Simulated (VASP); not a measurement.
# CaO in VASP: further runs

Runs on CaO. Level: PBE. Tasks: relaxation of the atoms.

Everything below comes from runs of VASP 6.6.1. Logs are shortened: lines on timing, memory, paths and dates and some standing lists are left out, and cuts for length are marked.

**1. The structure**

The cell holds a slab with vacuum, 10 atoms: a = 3.421 Å, b = 4.838 Å, c = 28.842 Å, α = 90.00°, β = 90.00°, γ = 90.00°.

The cell was built by a generator and needn't be a form met in nature.

**2. Relaxation of the atoms, PBE**

File INCAR:

```
SYSTEM = CaO
PREC = Accurate
ENCUT = 520
EDIFF = 1E-6
ISMEAR = 0
SIGMA = 0.03
LREAL = .False.
LASPH = .True.
NELM = 120
ALGO = Normal
ISIF = 2
LWAVE = .False.
LCHARG = .False.
LDIPOL = .True.
IDIPOL = 3
DIPOL = 0.5 0.5 0.500
GGA = PE
IBRION = 2
NSW = 90
EDIFFG = -0.01
KPAR = 4
```

File KPOINTS:

```
regular mesh
0
Gamma
  8 5 1
  0 0 0
```

File POSCAR:

```
CaO
1.0
    3.4209260200      0.0000000000      0.0000000000
    0.0000000000      4.8379200000      0.0000000000
    0.0000000000      0.0000000000     28.8418107500
Ca O
5 5
Direct
    0.0000000000      0.0000000000      0.3813907600
    0.5000000000      0.5000000000      0.4406962600
    0.0000000000      0.0000000000      0.5000017500
    0.5000000000      0.5000000000      0.5593072500
    0.0000000000      0.0000000000      0.6186092400
    0.0000000000      0.5000000000      0.3813907600
    0.5000000000      0.0000000000      0.4406962600
    0.0000000000      0.5000000000      0.5000017500
    0.5000000000      0.0000000000      0.5593072500
    0.0000000000      0.5000000000      0.6186092400
```

Potentials or basis: VASP PAW PBE potentials, release 64 (Ca_sv, O).

Started as:

```console
cat potpaw_PBE.64/Ca_sv/POTCAR potpaw_PBE.64/O/POTCAR > POTCAR
mpirun -np 4 vasp_std > vasp.out
```

OUTCAR:

```text
SYSTEM = CaO
   PREC = Accurate
   ENCUT = 520
   EDIFF = 1E-6
   ISMEAR = 0
   LREAL = .False.
   LASPH = .True.
   NELM = 120
   ISIF = 2
   GGA = PE
   IBRION = 2
   NSW = 90
   EDIFFG = -0.01

 ion  position               nearest neighbor table
   1  0.000  0.000  0.381-   6 2.42   6 2.42   7 2.42   7 2.42
   2  0.500  0.500  0.441-   7 2.42   7 2.42   8 2.42   8 2.42   6 2.42   6 2.42
   3  0.000  0.000  0.500-   8 2.42   8 2.42   7 2.42   7 2.42   9 2.42   9 2.42
   4  0.500  0.500  0.559-  10 2.42  10 2.42   9 2.42   9 2.42   8 2.42   8 2.42
   5  0.000  0.000  0.619-   9 2.42   9 2.42  10 2.42  10 2.42
   6  0.000  0.500  0.381-   1 2.42   1 2.42   2 2.42   2 2.42
   7  0.500  0.000  0.441-   2 2.42   2 2.42   3 2.42   3 2.42   1 2.42   1 2.42
   8  0.000  0.500  0.500-   3 2.42   3 2.42   2 2.42   2 2.42   4 2.42   4 2.42
   9  0.500  0.000  0.559-   5 2.42   5 2.42   4 2.42   4 2.42   3 2.42   3 2.42
  10  0.000  0.500  0.619-   4 2.42   4 2.42   5 2.42   5 2.42

  LATTYP: Found a simple orthorhombic cell.
 ALAT       =     3.4209260200
 B/A-ratio  =     1.4142135702
 C/A-ratio  =     8.4309951695

  Lattice vectors:

 A1 = (   3.4209260200,   0.0000000000,   0.0000000000)
 A2 = (   0.0000000000,   4.8379200000,   0.0000000000)
 A3 = (   0.0000000000,   0.0000000000,  28.8418107500)

Analysis of symmetry for initial positions (statically):
=====================================================================
 Subroutine PRICEL returns:
 Original cell was already a primitive cell.

 Routine SETGRP: Setting up the symmetry group for a
 simple orthorhombic supercell.

 Subroutine GETGRP returns: Found  8 space group operations
 (whereof  8 operations were pure point group operations)
 out of a pool of  8 trial point group operations.

The static configuration has the point symmetry D_2h.

Analysis of symmetry for dynamics (positions and initial velocities):
=====================================================================
 Subroutine PRICEL returns:
 Original cell was already a primitive cell.

 Routine SETGRP: Setting up the symmetry group for a
 simple orthorhombic supercell.

 Subroutine GETGRP returns: Found  8 space group operations
 (whereof  8 operations were pure point group operations)
 out of a pool of  8 trial point group operations.

The dynamic configuration has the point symmetry D_2h.

 Subroutine INISYM returns: Found  8 space group operations
 (whereof  8 operations are pure point group operations),
 and found     1 'primitive' translations

----------------------------------------------------------------------------------------

                                     Primitive cell

  volume of cell :     477.3368

  direct lattice vectors                    reciprocal lattice vectors
     3.420926020  0.000000000  0.000000000     0.292318511  0.000000000  0.000000000
     0.000000000  4.837920000  0.000000000     0.000000000  0.206700400  0.000000000
     0.000000000  0.000000000 28.841810750     0.000000000  0.000000000  0.034671887

  length of vectors
     3.420926020  4.837920000 28.841810750     0.292318511  0.206700400  0.034671887

  position of ions in fractional coordinates (direct lattice)
     0.000000000  0.000000000  0.381390760
     0.500000000  0.500000000  0.440696260
     0.000000000  0.000000000  0.500001750
     0.500000000  0.500000000  0.559307250
     0.000000000  0.000000000  0.618609240
     0.000000000  0.500000000  0.381390760
     0.500000000  0.000000000  0.440696260
     0.000000000  0.500000000  0.500001750
     0.500000000  0.000000000  0.559307250
     0.000000000  0.500000000  0.618609240

  ion indices of the primitive-cell ions
   primitive index   ion index
                 1           1
                 2           2
                 3           3
                 4           4
                 5           5
                 6           6
                 7           7
                 8           8
[... 35 lines left out ...]
  0.500000  0.000000  0.000000      1.000000
  0.000000  0.200000  0.000000      2.000000
  0.125000  0.200000  0.000000      4.000000
  0.250000  0.200000  0.000000      4.000000
  0.375000  0.200000  0.000000      4.000000
  0.500000  0.200000  0.000000      2.000000
  0.000000  0.400000  0.000000      2.000000
  0.125000  0.400000  0.000000      4.000000
  0.250000  0.400000  0.000000      4.000000
  0.375000  0.400000  0.000000      4.000000
  0.500000  0.400000  0.000000      2.000000
   k-points           NKPTS =     15   k-points in BZ     NKDIM =     15   number of bands    NBANDS=     48
   number of dos      NEDOS =    301   number of ions     NIONS =     10
   total plane-waves  NPLWV = 217728
   dimension x,y,z NGX =    28 NGY =   36 NGZ =  216
   dimension x,y,z NGXF=    56 NGYF=   72 NGZF=  432
   ions per type =               5   5
   NGX,Y,Z   is equivalent  to a cutoff of  13.61, 12.37, 12.45 a.u.
   NGXF,Y,Z  is equivalent  to a cutoff of  27.21, 24.74, 24.90 a.u.
 SYSTEM =  CaO
   PREC   = accura    normal or accurate (medium, high low for compatibility)
   ISTART =      0    job   : 0-new  1-cont  2-samecut
   ICHARG =      2    charge: 1-file 2-atom 10-const
   ISPIN  =      1    spin polarized calculation?
   LNONCOLLINEAR =      F non collinear calculations
   LSORBIT =      F    spin-orbit coupling
   LASPH  =      T    aspherical Exc in radial PAW
   ENCUT  =  520.0 eV  38.22 Ry    6.18 a.u.   6.36  9.00 53.63*2*pi/ulx,y,z
   NELM   =    120;   NELMIN=  2; NELMDL= -5     # of ELM steps
   EDIFF  = 0.1E-05   stopping-criterion for ELM
   LREAL  =      F    real-space projection
   EDIFFG = -.1E-01   stopping-criterion for IOM
   NSW    =     90    number of steps for IOM
   IBRION =      2    ionic relax: 0-MD 1-quasi-New 2-CG
   NFREE  =      1    steps in history (QN), initial steepest desc. (CG)
   ISIF   =      2    stress and relaxation
   ISYM   =      2    0-nonsym 1-usesym 2-fastsym
   POTIM  = 0.5000    time-step for ionic-motion
   TEBEG  =    0.0;   TEEND  =   0.0 temperature during run
   PSTRESS=    0.0 pullay stress
   NELECT =      80.0000    total number of electrons
   NUPDOWN=      -1.0000    fix difference up-down
   EMIN   =  10.00;   EMAX   =-10.00  energy-range for DOS
   EFERMI =   0.00;   METHOD = LEGACY
   ISMEAR =     0;   SIGMA  =   0.03  broadening in eV -4-tet -1-fermi 0-gaus
   EFERMI_NEDOS =   21; number of points for ismear=-14 and -15
   IALGO  =     38    algorithm
   IMIX   =      4    mixing-type and parameters
     AMIX     =   0.40;   BMIX     =  1.00
     AMIX_MAG =   1.60;   BMIX_MAG =  1.00
  volume/ion in A,a.u.               =      47.73       322.12
  Fermi-wavevector in a.u.,A,eV,Ry     =   0.902602  1.705671 11.084548  0.814691
  Thomas-Fermi vector in A             =   2.025826
   LORBIT       =      0    0 simple, 1 ext, 2 COOP (PROOUT), +10 PAW based schemes
   GGA     = PE    functional components
   LHFCALC =     F    Hartree Fock is set to
   AEXX    =    0.0000 exact exchange contribution
   IVDW    =     0    specifies the selected vdW correction
   LEPSILON=     F    determine dielectric tensor
   LRPA    =     F    only Hartree local field effects (RPA)
 conjugate gradient relaxation of ions
 non-spin polarized calculation
 Gauss-broadening in eV      SIGMA  =   0.03
  energy-cutoff  :      520.00
  volume of cell :      477.34
 maximum number of plane-waves:     12920
 NGX is ok and might be reduce to    28
   NGX = 13   NGY = 17   NGZ =107

--------------------------------------- Ionic step        1  -------------------------------------------

 number of electron      79.9999972 magnetization

 Free energy of the ion-electron system (eV)
  ---------------------------------------------------
  ext. energy  EPLUGINS =         0.00000000
  ---------------------------------------------------
  free energy    TOTEN  =       -60.63936701 eV

  energy without entropy =      -60.63936701  energy(sigma->0) =      -60.63936701

------------------------ aborting loop because EDIFF is reached ----------------------------------------

  FORCE on cell =-STRESS in cart. coord.  units (eV):
  Direction    XX          YY          ZZ          XY          YZ          ZX
  --------------------------------------------------------------------------------------
  -------------------------------------------------------------------------------------
  Total        2.5694283    -10.9310326     -4.2450756      0.0000000      0.0000000      0.0000000
  in kB        8.6242671    -36.6899301    -14.2485648      0.0000000      0.0000000      0.0000000
  external PRESSURE =     -14.1047426 kB  Pullay stress =       0.0000000 kB
[... 113 lines left out ...]
  FREE ENERGIE OF THE ION-ELECTRON SYSTEM (eV)
  ---------------------------------------------------
  free  energy   TOTEN  =       -60.9144522982 eV

  energy  without entropy=      -60.9144522982  energy(sigma->0) =      -60.91445230

 vacuum level on the upper side and lower side of the slab       (xc-potential included)        -0.018         0.003

[... ionic steps 4 to 10 ...]

--------------------------------------- Ionic step       11  -------------------------------------------

 number of electron      79.9999977 magnetization

------------------------ aborting loop because EDIFF is reached ----------------------------------------
[... 83 lines left out ...]
--------------------------------------- Ionic step       13  -------------------------------------------

 number of electron      79.9999978 magnetization

 dipolmoment           0.000000      0.000000     -0.001932 electrons x Angstroem

 Free energy of the ion-electron system (eV)
  ---------------------------------------------------
  ext. energy  EPLUGINS =         0.00000000
  ---------------------------------------------------
  free energy    TOTEN  =       -60.93142175 eV

  energy without entropy =      -60.93142175  energy(sigma->0) =      -60.93142175

 E-fermi :  -1.4153     XC(G=0):  -3.6001

 val. band max:       -1.5953297384   @ k =   0.0000   0.0000   0.0000
 cond. band min:       0.3968319440   @ k =   0.0000   0.0000   0.0000
 fundamental gap:      1.9921616825
 Fermi energy:        -1.4152718642

 k-point     1 :       0.0000    0.0000    0.0000
  band No.  band energies     occupation
      1     -41.0738      2.00000
      2     -41.0535      2.00000
      3     -40.5005      2.00000
      4     -39.3082      2.00000
      5     -39.2916      2.00000
      6     -22.4783      2.00000
[... 754 lines left out ...]
     47       3.6171      0.00000
     48       3.8778      0.00000

------------------------ aborting loop because EDIFF is reached ----------------------------------------

 vacuum level on the upper side and lower side of the slab       (xc-potential included)        -0.179        -0.158

  FORCE on cell =-STRESS in cart. coord.  units (eV):
  Direction    XX          YY          ZZ          XY          YZ          ZX
  --------------------------------------------------------------------------------------
  -------------------------------------------------------------------------------------
  Total        4.7685215     -8.4189159     -0.1343424     -0.0000000      0.0000000      0.0000000
  in kB       16.0055073    -28.2580288     -0.4509191     -0.0000000      0.0000000      0.0000000
  external PRESSURE =      -4.2344802 kB  Pullay stress =       0.0000000 kB
[... 25 lines left out ...]
  FREE ENERGIE OF THE ION-ELECTRON SYSTEM (eV)
  ---------------------------------------------------
  free  energy   TOTEN  =       -60.9314217541 eV

  energy  without entropy=      -60.9314217541  energy(sigma->0) =      -60.93142175

 reached required accuracy - stopping structural energy minimisation

 vacuum level on the upper side and lower side of the slab         1.746         1.767
```

It took 17 min on 4 MPI ranks of Intel Xeon Platinum 8488C (Sapphire Rapids), shared host; peak memory 0.7 GiB.

What came out:

- Free energy: -60.9314 eV
- Energy gained by relaxing: 29.2 meV/atom
- Ionic steps: 13
- Largest force after relaxing: 0.010 eV/Å
- Band gap on the k mesh: 1.99 eV, direct

Forces on the atoms (eV/Å):
```
Ca   0.000  0.000 -0.001
Ca   0.000  0.000  0.010
Ca   0.000  0.000  0.000
Ca   0.000  0.000 -0.010
Ca   0.000  0.000  0.001
O    0.000  0.000 -0.007
O    0.000  0.000 -0.002
O    0.000  0.000  0.000
O    0.000  0.000  0.002
O    0.000  0.000  0.007
```

Step by step:
```
step  energy change (eV)  largest force (eV/Å)  pressure (GPa)
   1              0.0000                0.9159           -1.41
   2             -0.1772                0.4834           -1.18
   3             -0.2751                0.2711           -0.68
   4             -0.2751                0.2462           -0.70
   5             -0.2834                0.1520           -0.63
   6             -0.2838                0.1664           -0.62
   7             -0.2877                0.0830           -0.58
   8             -0.2889                0.0891           -0.53
   9             -0.2891                0.0697           -0.55
  10             -0.2904                0.0552           -0.52
  11             -0.2920                0.0188           -0.45
  12             -0.2920                0.0170           -0.44
  13             -0.2921                0.0098           -0.42
```

Final structure:
```
CELL_PARAMETERS angstrom
3.42093 0.00000 0.00000
0.00000 4.83792 0.00000
0.00000 0.00000 28.84181
ATOMIC_POSITIONS crystal
Ca 0.00000 0.00000 0.38521
Ca 0.50000 0.50000 0.43847
Ca 0.00000 0.00000 0.50000
Ca 0.50000 0.50000 0.56153
Ca 0.00000 0.00000 0.61479
O 0.00000 0.50000 0.38591
O 0.50000 0.00000 0.43828
O 0.00000 0.50000 0.50000
O 0.50000 0.00000 0.56172
O 0.00000 0.50000 0.61409
```

Levels at points of the mesh, in eV from the valence-band top:
```csv
k point,band 37,band 38,band 39,band 40,band 41,band 42,band 43,band 44
"(0.00, 0.00, 0.00)",-0.53,-0.39,-0.21,0.00,1.99,2.17,3.05,3.53
"(0.50, 0.00, 0.00)",-0.64,-0.51,-0.40,-0.37,3.18,3.41,3.81,3.83
```

**3. Relaxation of the atoms, PBE**

File INCAR:

```
PREC = Accurate
ENCUT = 520
EDIFF = 1E-6
ISMEAR = 0
SIGMA = 0.03
LREAL = False
LASPH = True
NELM = 120
ALGO = Fast
ISIF = 2
LWAVE = False
LCHARG = False
LDIPOL = True
IDIPOL = 3
DIPOL = 0.5 0.5 0.500
GGA = PE
IBRION = 2
NSW = 90
EDIFFG = -0.01
KPAR = 4
```

File KPOINTS:

```
Automatic mesh
0
Gamma
  8 5 1
```

POSCAR is that of step 2.

Potentials or basis: VASP PAW PBE potentials, release 64 (Ca_sv, O).

Started as:

```console
cat potpaw_PBE.64/Ca_sv/POTCAR potpaw_PBE.64/O/POTCAR > POTCAR
mpirun -np 4 vasp_std > vasp.out
```

It took 20 min on 4 MPI ranks of Intel Xeon 6975P-C (Granite Rapids), shared host; peak memory 0.73 GiB.

The run converged. Its results:

| Quantity | Value |
| --- | --- |
| Free energy | -60.9314 eV |
| Energy gained by relaxing | 29.2 meV/atom |
| Ionic steps | 13 |
| Largest force after relaxing | 0.004 eV/Å |
| Band gap on the k mesh | 1.99 eV, direct |

Forces on the atoms (eV/Å):
```
Ca   0.000  0.000  0.004
Ca   0.000  0.000  0.001
Ca   0.000  0.000  0.000
Ca   0.000  0.000 -0.001
Ca   0.000  0.000 -0.004
O    0.000  0.000 -0.003
O    0.000  0.000 -0.002
O    0.000  0.000  0.000
O    0.000  0.000  0.002
O    0.000  0.000  0.003
```

The path:
| step | energy change (eV) | largest force (eV/Å) | pressure (GPa) |
| --- | --- | --- | --- |
| 1 | 0.0000 | 0.9158 | -1.41 |
| 2 | -0.1773 | 0.4836 | -1.18 |
| 3 | -0.2751 | 0.2674 | -0.68 |
| 4 | -0.2752 | 0.2460 | -0.70 |
| 5 | -0.2834 | 0.1517 | -0.63 |
| 6 | -0.2838 | 0.1664 | -0.61 |
| 7 | -0.2878 | 0.0787 | -0.58 |
| 8 | -0.2891 | 0.0706 | -0.54 |
| 9 | -0.2904 | 0.0554 | -0.52 |
| 10 | -0.2920 | 0.0177 | -0.43 |
| 11 | -0.2920 | 0.0174 | -0.44 |
| 12 | -0.2921 | 0.0103 | -0.42 |
| 13 | -0.2921 | 0.0045 | -0.43 |

Final structure:
```
Ca O
1.0
     3.42093    0.00000    0.00000
     0.00000    4.83792    0.00000
     0.00000    0.00000   28.84181
Ca O
5 5
Direct
  0.00000 0.00000 0.38518
  0.50000 0.50000 0.43849
  0.00000 0.00000 0.50000
  0.50000 0.50000 0.56151
  0.00000 0.00000 0.61482
  0.00000 0.50000 0.38590
  0.50000 0.00000 0.43827
  0.00000 0.50000 0.50000
  0.50000 0.00000 0.56173
  0.00000 0.50000 0.61410
```

Levels at points of the mesh, in eV from the valence-band top:
| k point | band 37 | band 38 | band 39 | band 40 | band 41 | band 42 | band 43 | band 44 |
| --- | --- | --- | --- | --- | --- | --- | --- | --- |
| (0.00, 0.00, 0.00) | -0.53 | -0.39 | -0.21 | 0.00 | 1.99 | 2.17 | 3.05 | 3.56 |
| (0.50, 0.00, 0.00) | -0.64 | -0.51 | -0.40 | -0.38 | 3.18 | 3.40 | 3.81 | 3.83 |
